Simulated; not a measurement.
The calculation used DFT PBE, scalar-relativistic, plane waves, PAW. Cutoff 420 eV, Γ-centred meshes of about 0.25 Å⁻¹ or finer for metals and 0.3 Å⁻¹ for insulators (2π included), Gaussian smearing. No spin polarisation.

Temperature and zero-point effects are left out.

Two relaxed structures of TiC3:

1.

```cif
data_structure
_symmetry_space_group_name_H-M 'Pmma'
_symmetry_Int_Tables_number 51
_cell_length_a 4.7293
_cell_length_b 4.2608
_cell_length_c 10.5501
_cell_angle_alpha 90.000
_cell_angle_beta 90.000
_cell_angle_gamma 90.000
_cell_volume 212.59
loop_
_atom_site_label
_atom_site_type_symbol
_atom_site_symmetry_multiplicity
_atom_site_Wyckoff_symbol
_atom_site_fract_x
_atom_site_fract_y
_atom_site_fract_z
_atom_site_occupancy
Ti1 Ti 2 e 0.75000 0.00000 0.90620 1
Ti2 Ti 2 f 0.75000 0.50000 0.09383 1
C1 C 4 h 0.00000 0.16544 0.50000 1
C2 C 4 k 0.75000 0.33455 0.49957 1
C3 C 2 f 0.75000 0.50000 0.90151 1
C4 C 2 e 0.75000 0.00000 0.09848 1
```

2.

```cif
data_structure
_symmetry_space_group_name_H-M 'R-3m:H'
_symmetry_Int_Tables_number 166
_cell_length_a 3.1842
_cell_length_b 3.1842
_cell_length_c 14.8998
_cell_angle_alpha 90.000
_cell_angle_beta 90.000
_cell_angle_gamma 120.000
_cell_volume 130.83
loop_
_atom_site_label
_atom_site_type_symbol
_atom_site_symmetry_multiplicity
_atom_site_Wyckoff_symbol
_atom_site_fract_x
_atom_site_fract_y
_atom_site_fract_z
_atom_site_occupancy
Ti1 Ti 3 a 0.00000 0.00000 0.00000 1
C1 C 3 b 0.66667 0.33333 0.83333 1
C2 C 6 c 0.66667 0.33333 0.92095 1
```

**Question.** Which would you expect to be lower, and how large is the difference?

**Answer.** Cell 1 is lower, by 295 meV/atom. Cell 1 has space group Pmma (No. 51), 13.3 Å³/atom and no gap over mesh and band path; cell 2 has space group R-3m (No. 166), 10.9 Å³/atom and no gap. Counting C atoms around Ti (those within 1.25 times the shortest such distance or 1.15 times the sum of covalent radii; a plus sign parts nearer from farther groups), cell 1 has Ti 3+2 and cell 2 has Ti 6. Cell 1 holds C–C nets (shortest 1.38 Å); cell 2 holds C–C units of three or more atoms (shortest 1.31 Å). In cell 1, around Ti on its first site lie 3 C at 2.03–2.13 Å, 2 C at 2.37 Å and 2 Ti at 2.91 Å; Ti on its second site is surrounded by 3 C at 2.03–2.13 Å, 2 C at 2.37 Å and 2 Ti at 2.91 Å; C on a site of symmetry 2 is surrounded by 3 C at 1.38–1.41 Å; 3 more sites not described. In cell 2, Ti has 6 C at 2.18 Å; around C on a site of symmetry -3m lie 2 C at 1.31 Å; C on a site of symmetry 3m has 1 C at 1.31 Å and 3 Ti at 2.18 Å. Both come from trial cells of a structure search.

Weakly bound directions are ill-defined at this level, which has no dispersion term (Pmma), and this can change margins and order among such cells. Trial moments fell under 0.15 μB along the way in R-3m; another start might hold them. Cell 1 has imaginary phonons (to 252i cm⁻¹), so it is a saddle point at this level. A kick in its own cell came back all the same. Other cells relaxed within their symmetry can be saddle points. Bands overlap only slightly here, and a semilocal functional can close a small real gap.

Wall-clock times, where recorded: PBE single point (4 atoms), 1.8 s on one thread; PBE cell relaxation (2 runs, 4 to 16 atoms), 10 s to 3.9 min each on one thread; PBE phonon run, 17 min on 3 threads. They ran on AMD EPYC 9R45 (Zen 5). Launch command of the longest: `dft run input.yaml --threads 3 --pin off --max-ram 7680MiB --backend cpu --events-out ev --progress --plain --runs-dir out`. This isn't a like-for-like benchmark. The hosts were shared, so the times are rough. The program was a development build.
